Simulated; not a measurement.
**Cu3Sn: reading a single point**

```
CELL_PARAMETERS angstrom
5.48079 -0.05665 -0.01010
-0.04457 4.35963 0.02328
-0.00872 0.02555 4.80087
ATOMIC_POSITIONS crystal
Sn 0.00376 0.54139 0.67818
Cu 0.52010 0.00728 0.34398
Sn 0.99040 0.98725 0.33280
Cu 0.49451 0.46880 0.65161
Cu 0.24836 0.04043 0.82747
Cu 0.74900 0.02443 0.85405
Cu 0.74803 0.45216 0.16739
Cu 0.23490 0.47497 0.17053
```

Single point with PBE, with U_eff = 6.44 eV on Cu d (all-electron-ortho-atomic projectors), collinear spin. Cutoff 420 eV, PAW datasets, 4×4×4 (shifted by 0.5, 0, 0.5 steps) k mesh, cold filling (width 0.1861 eV).

The state carries no moments; the state need not be the lowest.

(1) What do density and ELF say about some of the short contacts?

(2) How is the charge shared?

(3) Where is the largest force?

(4) Is there a gap?

(5) What does the stress say?

Origin: a cell with a point defect, so it need not be a known compound. Caveats: the k mesh is coarse if the cell is a metal; atoms or cell far from equilibrium; wide smearing.

Answers

(1) Cu–Cu at 2.41 Å: least valence density 0.34 e/Å³ and ELF 0.20 there. Sn–Sn at 2.54 Å: least valence density 0.47 e/Å³ and ELF 0.43 there. Sn–Cu at 2.56 Å: least valence density 0.34 e/Å³ and ELF 0.28 there. Both are smooth PAW fields, read partly inside the augmentation spheres.

(2) Bader charges in e: Cu -0.08, Sn +0.25. In the mean Sn gives up most and Cu takes most, against the order of Pauling's electronegativities.

(3) The largest is on Sn1: 2.61 eV/Å, components (-0.20, -1.79, 1.89). It makes 171° with the line to a nearest neighbour, Sn3 at 2.54 Å, pointing away from it.

(4) It is a metal, with about 2 states/eV a cell as the mean within 0.25 eV of the Fermi level, mostly Cu s (38 %) and Sn p (32 %).

(5) The pressure is 12.1 GPa (compression positive), so with the atoms held at these fractions the cell would first expand; the forces are large, so a full relaxation may end otherwise. The principal stresses 5.9, 9.1, 21.3 GPa differ, so its shape would change too.

Time and hardware: the run behind this (8 atoms in its input) took 2.4 min on one thread (processor not recorded). Command: `dft run input.yaml --threads 1 --pin off --max-ram 2560MiB --backend cpu --events-out ev --progress --plain --runs-dir out`. The program was a development build.
